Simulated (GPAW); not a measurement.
# TePd (P-6m2) in GPAW: convergence with plane-wave cutoff (eV)

Aim: find how far plane-wave cutoff (eV) must go before the results for TePd settle, at r2SCAN. This setting moves, with any that are tied to it; all else stays.

All numbers are computed with GPAW 26.7.0; they aren't measurements. Logs are shortened: lines on timing, memory, paths and dates and some standing lists are left out, and cuts for length are marked. The log counts tension as positive stress, the text compression.

### Step 1. Starting point

It takes space group P-6m2 (No. 187, hexagonal). The conventional cell has a = 4.035 Å, b = 4.035 Å, c = 3.938 Å, α = 90.00°, β = 90.00°, γ = 120.00°. Pd (site symmetry -6m2) has 6 Te at 3.05 Å as nearest neighbours. Te (site symmetry -6m2) is surrounded by 6 Pd at 3.05 Å.

Measurements of this composition are mostly on another form, of space group No. 194.

### Step 2. With plane-wave cutoff (eV) 200

Input file run.py:

```python
from ase import Atoms
from ase.dft.bandgap import bandgap
from ase.io import write
from ase.units import GPa
from gpaw import GPAW, PW

atoms = Atoms(['Pd', 'Te'],
              cell=[[4.0347723379, 0.0, 0.0],
                    [-2.0173861689, 3.4942153431, 0.0],
                    [0.0, 0.0, 3.9377379]],
              scaled_positions=[[0.0, 0.0, 0.0],
                                [0.6666666667, 0.3333333333, 0.5]],
              pbc=True)

calc = GPAW(mode=PW(200),
            xc='MGGA_X_R2SCAN+MGGA_C_R2SCAN',
            kpts={'size': (6, 6, 5), 'gamma': True},
            occupations={'name': 'fermi-dirac', 'width': 0.05},
            nbands=22,
            convergence={'density': 1e-05, 'energy': 1e-05},
            maxiter=100,
            txt='gpaw.txt')
atoms.calc = calc
energy = atoms.get_potential_energy()
forces = atoms.get_forces()
stress = atoms.get_stress()
calc.write('gs.gpw')
write('result.traj', atoms)
print(f'Energy: {energy:.6f} eV')
print('Forces (eV/A):')
print(forces.round(4))
print('Stress (GPa):', (stress / GPa).round(3))
print('Fermi level:', round(calc.get_fermi_level(), 4), 'eV')
print(f'Gap: {bandgap(calc)[0]:.4f} eV, direct: {bandgap(calc, direct=True)[0]:.4f} eV')
```

Potentials or basis: GPAW PAW data sets (gpaw-data 1.2.1), pw.

Run with:

```bash
> OMP_NUM_THREADS=1 python run.py
```

Wall time 13 s (1 thread of Arm Neoverse V1, shared host); peak memory 0.24 GiB.

Results:

```
Free energy            : -34.2736 eV
Pressure               : -14.3 GPa
Band gap on the k mesh : none (metal or under the smearing width)
```

### Step 3. With plane-wave cutoff (eV) 250

Changes to run.py since step 2:

```diff
@@ -14,3 +14,3 @@
 
-calc = GPAW(mode=PW(200),
+calc = GPAW(mode=PW(250),
             xc='MGGA_X_R2SCAN+MGGA_C_R2SCAN',
```

Potentials or basis: GPAW PAW data sets (gpaw-data 1.2.1), pw.

Run with:

```bash
> OMP_NUM_THREADS=1 python run.py
```

It took 15 s on 1 thread of Arm Neoverse V1, shared host; peak memory 0.24 GiB.

Results:

```
Free energy            : -34.4368 eV
Pressure               : -14.0 GPa
Band gap on the k mesh : none (metal or under the smearing width)
```

### Step 4. With plane-wave cutoff (eV) 300

Changes to run.py since step 3:

```diff
@@ -14,3 +14,3 @@
 
-calc = GPAW(mode=PW(250),
+calc = GPAW(mode=PW(300),
             xc='MGGA_X_R2SCAN+MGGA_C_R2SCAN',
```

Run with:

```bash
> OMP_NUM_THREADS=1 python run.py
```

Wall time 23 s (1 thread of Arm Neoverse V1, shared host); peak memory 0.25 GiB.

Results:

| Quantity | Value |
| --- | --- |
| Free energy | -34.6573 eV |
| Pressure | -14.7 GPa |
| Band gap on the k mesh | none (metal or under the smearing width) |

### Step 5. With plane-wave cutoff (eV) 350

Changes to run.py since step 4:

```diff
@@ -14,3 +14,3 @@
 
-calc = GPAW(mode=PW(300),
+calc = GPAW(mode=PW(350),
             xc='MGGA_X_R2SCAN+MGGA_C_R2SCAN',
```

Run with:

```bash
> OMP_NUM_THREADS=1 python run.py
```

Run time: 30 s. Hardware: 1 thread of Arm Neoverse V1, shared host; peak memory 0.25 GiB.

What came out:

```
Free energy            : -34.8474 eV
Pressure               : -13.9 GPa
Band gap on the k mesh : none (metal or under the smearing width)
```

### Step 6. With plane-wave cutoff (eV) 400

Changes to run.py since step 5:

```diff
@@ -14,3 +14,3 @@
 
-calc = GPAW(mode=PW(350),
+calc = GPAW(mode=PW(400),
             xc='MGGA_X_R2SCAN+MGGA_C_R2SCAN',
```

Potentials or basis: GPAW PAW data sets (gpaw-data 1.2.1), pw.

Run with:

```bash
> OMP_NUM_THREADS=1 python run.py
```

It took 24 s on 1 thread of Arm Neoverse V1, shared host; peak memory 0.26 GiB.

Results:

| Property | Result |
| --- | --- |
| Free energy | -34.9419 eV |
| Pressure | -13.0 GPa |
| Band gap on the k mesh | none (metal or under the smearing width) |

### Step 7. With plane-wave cutoff (eV) 500

Changes to run.py since step 6:

```diff
@@ -14,3 +14,3 @@
 
-calc = GPAW(mode=PW(400),
+calc = GPAW(mode=PW(500),
             xc='MGGA_X_R2SCAN+MGGA_C_R2SCAN',
```

Run with:

```bash
> OMP_NUM_THREADS=1 python run.py
```

It took 46 s on 1 thread of Arm Neoverse V1, shared host; peak memory 0.27 GiB.

It converged, with:

```yaml
Free_energy: -34.9923 eV
Pressure: -12.1 GPa
Band_gap_on_the_k_mesh: none (metal or under the smearing width)
```

### Step 8. With plane-wave cutoff (eV) 600

Changes to run.py since step 7:

```diff
@@ -14,3 +14,3 @@
 
-calc = GPAW(mode=PW(500),
+calc = GPAW(mode=PW(600),
             xc='MGGA_X_R2SCAN+MGGA_C_R2SCAN',
```

Run with:

```bash
> OMP_NUM_THREADS=1 python run.py
```

Wall time 58 s (1 thread of Arm Neoverse V1, shared host); peak memory 0.28 GiB.

The run converged. Its results:

```yaml
Free_energy: -34.9981 eV
Pressure: -12.0 GPa
Band_gap_on_the_k_mesh: none (metal or under the smearing width)
```

### Step 9. With plane-wave cutoff (eV) 800

Changes to run.py since step 8:

```diff
@@ -14,3 +14,3 @@
 
-calc = GPAW(mode=PW(600),
+calc = GPAW(mode=PW(800),
             xc='MGGA_X_R2SCAN+MGGA_C_R2SCAN',
```

Potentials or basis: GPAW PAW data sets (gpaw-data 1.2.1), pw.

Run with:

```bash
> OMP_NUM_THREADS=1 python run.py
```

Wall time 86 s (1 thread of Arm Neoverse V1, shared host); peak memory 0.31 GiB.

The run converged. Its results:

* Free energy: -34.9991 eV
* Pressure: -12.0 GPa
* Band gap on the k mesh: none (metal or under the smearing width)

### Step 10. With plane-wave cutoff (eV) 1000

Changes to run.py since step 9:

```diff
@@ -14,3 +14,3 @@
 
-calc = GPAW(mode=PW(800),
+calc = GPAW(mode=PW(1000),
             xc='MGGA_X_R2SCAN+MGGA_C_R2SCAN',
```

Potentials or basis: GPAW PAW data sets (gpaw-data 1.2.1), pw.

Run with:

```bash
> OMP_NUM_THREADS=1 python run.py
```

gpaw.txt:

```text
__  _  _
 | _ |_)|_||  |
 |__||  | ||/\| - 26.7.0

Input parameters:
  mode=PW(ecut=1000.0),
  convergence={'density': 1e-05, 'energy': 1e-05},
  kpts=MonkhorstPack(size=(6, 6, 5), gamma=True),
  maxiter=100,
  nbands=22,
  occupations=Occupations(name='fermi-dirac', width=0.05),
  xc=XC(name='MGGA_X_R2SCAN+MGGA_C_R2SCAN')

Diagonalizing LCAO Hamiltonian
Converting LCAO to pw mode

             Te

       Pd

Atoms  # Å, Bohr magnetons
|   | symbol |        x |        y |        z |    initial magnetic moments |
|---|--------|----------|----------|----------|-----------------------------|
| 0 |     Pd | 0.000000 | 0.000000 | 0.000000 | ( 0.0000,  0.0000,  0.0000) |
| 1 |     Te | 2.017386 | 1.164738 | 1.968869 | ( 0.0000,  0.0000,  0.0000) |

Unit cell  # Å
| periodic |         x |        y |        z |  lengths |     angles |
|----------|-----------|----------|----------|----------|------------|
|      yes |  4.034772 | 0.000000 | 0.000000 | 4.034772 |  90.000000 |
|      yes | -2.017386 | 3.494215 | 0.000000 | 4.034772 |  90.000000 |
|      yes |  0.000000 | 0.000000 | 3.937738 | 3.937738 | 120.000000 |

Number of symmetries: 12
Symmetry operations  # r_c * U_cc + t_c -> r_c
|    | kind |            matrix            |
|----|------|------------------------------|
|  0 |  σ   |  1, 1, 0,  0,-1, 0,  0, 0, 1 |
|  1 |  C2  |  1, 1, 0,  0,-1, 0,  0, 0,-1 |
|  2 |  E   |  1, 0, 0,  0, 1, 0,  0, 0, 1 |
|  3 |  σ   |  1, 0, 0,  0, 1, 0,  0, 0,-1 |
|  4 |  C3  |  0, 1, 0, -1,-1, 0,  0, 0, 1 |
|  5 |  S3  |  0, 1, 0, -1,-1, 0,  0, 0,-1 |
|  6 |  σ   |  0,-1, 0, -1, 0, 0,  0, 0, 1 |
|  7 |  C2  |  0,-1, 0, -1, 0, 0,  0, 0,-1 |
|  8 |  σ   | -1, 0, 0,  1, 1, 0,  0, 0, 1 |
|  9 |  C2  | -1, 0, 0,  1, 1, 0,  0, 0,-1 |
| 10 |  C3  | -1,-1, 0,  1, 0, 0,  0, 0, 1 |
| 11 |  S3  | -1,-1, 0,  1, 0, 0,  0, 0,-1 |

BZ-sampling:
  Number of BZ points: 180
  Number of IBZ points: 21

  Monkhorst-Pack size: [6, 6, 5]
  Monkhorst-Pack shift: [0.08333333333333333, 0.08333333333333333, 0.0]

[... 91 lines left out ...]
eigensolver:
  PPCG
  Converge bands: occupied
  niter=2

density mixing:
  MSR1-Mixer
  Pratt-step length: 0.05
  Maximum mixing coefficient: 0.75
  Old densities: 10
  SVD Regularization: 0.005
  Good broyden scale: 1.0
  Trust region scale: 1.0
  Backstep threshold: 4.0
  History deletion threshold: 6.0
  Fourier metric: weight=20.0, sigma=0.015

occupation numbers:
  Fermi-Dirac:
    width: 0.0500  # eV

poisson solver:
  ecut: 8000.0  # eV

xc functional:
  name: MGGA_X_R2SCAN+MGGA_C_R2SCAN with 2 nearest neighbor stencil

convergence criteria:
- Maximum integral of absolute [dens]ity change: 1e-05 electrons / valence electron
- Maximum [total energy] change in last 3 cyles: 1e-05 eV / valence electron
- Maximum integral of absolute [eigenst]ate change: 4e-08 eV^2 / valence electron
maximum number of iterations: 100

SCF iterations
|iter     | |      energy | eigst |  dens |
|---------|-|-------------|-------|-------|
|iter:   1| |  -41.394429 | +0.15 |       |
|iter:   2| |  -35.472695 | -0.97 | -0.94 |
|iter:   3| |  -34.960857 | -1.38 | -1.11 |
|iter:   4| |  -34.977722 | -2.23 | -1.47 |
|iter:   5| |  -34.988481 | -2.14 | -1.64 |
|iter:   6| |  -34.989552 | -3.57 | -2.40 |
|iter:   7| |  -34.989898 | -4.09 | -2.76 |
|iter:   8| |  -34.989906 | -5.59 | -3.63 |
|iter:   9| |  -34.989909c| -6.29 | -4.02 |
|iter:  10| |  -34.989909c| -7.15 | -4.75 |
|iter:  11| |  -34.989909c| -7.69c| -5.21c|

Converged in 11 steps
Energy contributions relative to reference atoms: (reference = -322018.174152)

Energy contributions:
  Kinetic:         -13.752203
  Coulomb:           7.887875
  Zero:             -0.368575
  External:          0.000000
  Xc:              -28.747539
  Entropy:          -0.018935
  Spinorbit:         0.000000
  ----------------------------
  Free energy:     -34.999377
  Extrapolated:    -34.989909

dipole moment: (-3.413090, -11.559340, -11.435433)  # |e|*Ang

Fermi level: 5.129
Eigenvalues  # (at kpt = [0.000, 0.000, 0.000])
| band index |      eig [eV] | occ [0-2] |
|------------|---------------|-----------|
|          0 |       -45.933 |     2.000 |
|        ... |               |           |
|          2 |       -45.813 |     2.000 |
|          3 |        -7.100 |     2.000 |
|          4 |         2.425 |     2.000 |
|          5 |         2.425 |     2.000 |
|          6 |         2.555 |     2.000 |
|          7 |         3.228 |     2.000 |
[... 8 lines left out ...]
|         16 |        15.687 |     0.000 |
|         17 |        17.671 |     0.000 |
|        ... |               |           |
|         21 |        20.556 |     0.000 |

No gap
No difference between direct/indirect transitions

Forces  # eV/Ang
|        x |       y |       z |
|----------|---------|---------|
|  0.00000 | 0.00000 | 0.00000 |  # Pd   0
| -0.00000 | 0.00000 | 0.00000 |  # Te   1

Stress tensor  # eV/Ang^3
|         x |         y |        z |
|-----------|-----------|----------|
|  0.064828 | -0.000000 | 0.000000 |
| -0.000000 |  0.064828 | 0.000000 |
|  0.000000 |  0.000000 | 0.095284 |

# Writing to gs.gpw (mode='')
```

stdout:

```text
Energy: -34.989909 eV
Forces (eV/A):
[[ 0.  0.  0.]
 [-0.  0.  0.]]
Stress (GPa): [10.387 10.387 15.266  0.     0.    -0.   ]
Fermi level: 5.1285 eV
Gap: 0.0000 eV, direct: 0.0000 eV
```

Wall time 1.9 min (1 thread of Arm Neoverse V1, shared host); peak memory 0.34 GiB.

What came out:

| Property | Result |
| --- | --- |
| Free energy | -34.9994 eV |
| Pressure | -12.0 GPa |
| Band gap on the k mesh | none (metal or under the smearing width) |

### Step 11. Summary

```csv
plane-wave cutoff (eV),"energy less the tightest run, at zero smearing (meV/atom)",pressure (GPa),SCF cycles,CPU time (s),peak memory (GiB)
200,362.84,-14.32,11,13,0.24
250,281.26,-14.04,11,15,0.24
300,171.01,-14.65,11,23,0.25
350,75.96,-13.88,11,30,0.25
400,28.73,-12.95,11,24,0.26
500,3.53,-12.15,11,46,0.27
600,0.65,-12.03,11,58,0.28
800,0.12,-12.01,11,86,0.31
1000,0.00,-12.01,11,120,0.34
```

Against the tightest run, the energy stays within 1 meV/atom from 600 on; the pressure stays within 0.1 GPa from 600 on. The tightest run that finished is the yardstick and may itself not be fully converged.

Caveats: the PAW data sets were made with another functional, which shifts forces and pressure a little.
